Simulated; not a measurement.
Input

```yaml
crystal:
  lattice:
    - [-1.6633025067, 1.6633025067, 1.6633025067]
    - [1.6633025067, -1.6633025067, 1.6633025067]
    - [1.6633025067, 1.6633025067, -1.6633025067]
  atoms:
    - { symbol: Mo, position: [0.0, 0.0, 0.0] }
hamiltonian:
  xc: blyp
  pseudopotentials:
    kind: paw
    paw:
      Mo: "pseudopotentials/Mo.paw"
basis:
  ecutwfc: 420
  fft_grid_basis: typed
kpoints:
  mp_grid: { grid: [23, 23, 23], shift: [0, 0, 0] }
magnetization:
  spin_polarized: false
scf:
  occupations: { method: fermi_dirac, width: 0.1 }
output:
  stress: true
```

Terminal output

```
Engine: dft, x86_64-unknown-linux-gnu
Pseudopotentials: kind: paw
Pseudopotential: Mo, paw, valence charge 14, recommended cutoff 420 eV (normal) 
Functional definition: BLYP
  parameter beta = 0.0042
  parameter a = 0.04918
  parameter b = 0.132
  parameter c = 0.2533
  parameter d = 0.349
  exchange = b88_x(beta = beta)
  correlation = lyp_c(a = a, b = b, c = c, d = d)
Crystal: 1 atoms, lattice volume = 18.407 Å³
Basis set: ecut = 420 eV, 369 PW (Γ), exchange–correlation on 40×40×40 points (8 copies of the dense FFT grid, shifted against one another)
Bands: 11, of which v1, the nominal top of the filled ones, is band 7 counted from 1 (6 counted from 0)
Symmetry: 48 space group operations
Space group: Im-3m (ITA 229), of the structure as read, at distance tolerance 2.6e-5 Å
k-points: 364 of 12167
Non-local potential: Mo, projectors of the file, l = 0: 3, l = 1: 2, l = 2: 2, l = 3: 1
PAW form: soft (Blöchl's): semilocal exchange-correlation on the pseudo side does not see the compensation charge
PAW frozen core: Mo, regenerated for the run's functional, and the local potential with it (the file was generated under x = pbe(κ = 0.804, μ = 0.2195149727645171), c = pbe(β = 0.06672455060314922))
PAW one-centre angular grid: Mo, 590 points (default); XC on 64 Gauss nodes
Initial density: superposition of atomic densities (neutral atoms: chi_scale 0, normalization atom), corrected by the library's trained network
Initial wavefunctions: pseudopotential atomic-orbital guess
Functional: x = b88, c = lyp
SCF iter   1: F=—  HF=-4968.944786 eV  |F-HF|=—  |Δ(HF+E_count)|=         —  Δρ=1.05e-2  dr2=2.30e-2  ethr=1.77e-3  ⟨swp⟩=5.0  Hψ=23469  notcnv=0
SCF iter   2: F=—  HF=-4968.937963 eV  |F-HF|=—  |Δ(HF+E_count)|=   6.82e-3  Δρ=2.82e-3  dr2=4.90e-4  ethr=1.64e-4  ⟨swp⟩=2.9  Hψ=9791  notcnv=0
SCF iter   3: F=—  HF=-4968.938065 eV  |F-HF|=—  |Δ(HF+E_count)|=   1.02e-4  Δρ=1.36e-3  dr2=1.17e-4  ethr=3.50e-6  ⟨swp⟩=2.8  Hψ=6290  notcnv=0
SCF iter   4: F=—  HF=-4968.938130 eV  |F-HF|=—  |Δ(HF+E_count)|=   6.54e-5  Δρ=5.09e-4  dr2=1.70e-5  ethr=8.39e-7  ⟨swp⟩=1.0  Hψ=4003  notcnv=0
SCF iter   5: F=—  HF=-4968.938141 eV  |F-HF|=—  |Δ(HF+E_count)|=   1.08e-5  Δρ=9.53e-5  dr2=5.85e-7  ethr=1.22e-7  ⟨swp⟩=1.6  Hψ=4825  notcnv=0
SCF iter   6: F=-4968.938142 eV  HF=-4968.938142 eV  |F-HF|=3.15e-9  |Δ(HF+E_count)|=   4.03e-7  Δρ=8.93e-6  dr2=5.13e-9  ethr=7.14e-10  ⟨swp⟩=4.0  Hψ=11889  notcnv=0
SCF 1 converged in 6 iterations: F = -4968.938142 eV  dr2 = 5.13e-9
SCF converged after 6 iterations
Free energy (F): -4968.938142 eV
Harris-Foulkes:  -4968.938142 eV  (|F-HF|=3.15e-9)
Internal energy: -4968.913709 eV  (E = F + TS)
E sigma→0 (E₀):  -4968.925925 eV
Entropy (-TS):   -0.024432 eV (-24.432 meV/atom)
Fermi energy:    17.862881 eV
--- Per-component energies (eV) ---
  E_band       = -97.727918
  E_kinetic    = 436.090209
  E_local      = -904.919170  (includes V_loc(G=0)·N_el)
  E_nonlocal   = 142.604987
  E_hartree    = 296.761555
  E_xc         = -178.412855
  E_vxc        = -222.118727  (∫ρ·V_xc dr)
  E_paw        = -3217.342851  (= ΣΔE_a)
  E_vpaw       = -142.907709  (= ΣTr[D̂ρ^β])
  E_aug_tail   = 0.000030  (compensation charges beyond the density's cutoff)
  E_ewald      = -1543.784064
  E_core_change = 0.088450  (= ΣΔE_core)
  E_smearing   = -0.024432  (= −TS)
  E_closure    = 0.000000  (closes the sum)
  Σ components = -4968.938142   (vs F -4968.938142, Δ=0.00e0)
--- Stress (GPa, compression-positive) ---
      -20.779602      -0.000000      -0.000000
        0.000000     -20.779602       0.000000
       -0.000000      -0.000000     -20.779602
  P = ⅓ Tr σ = -20.7796 GPa (-207.796 kbar)
```

Run time: a run of the BLYP equation of state behind this took 1.4 s (wall time) on 4 threads (processor not recorded). The program was a development build.
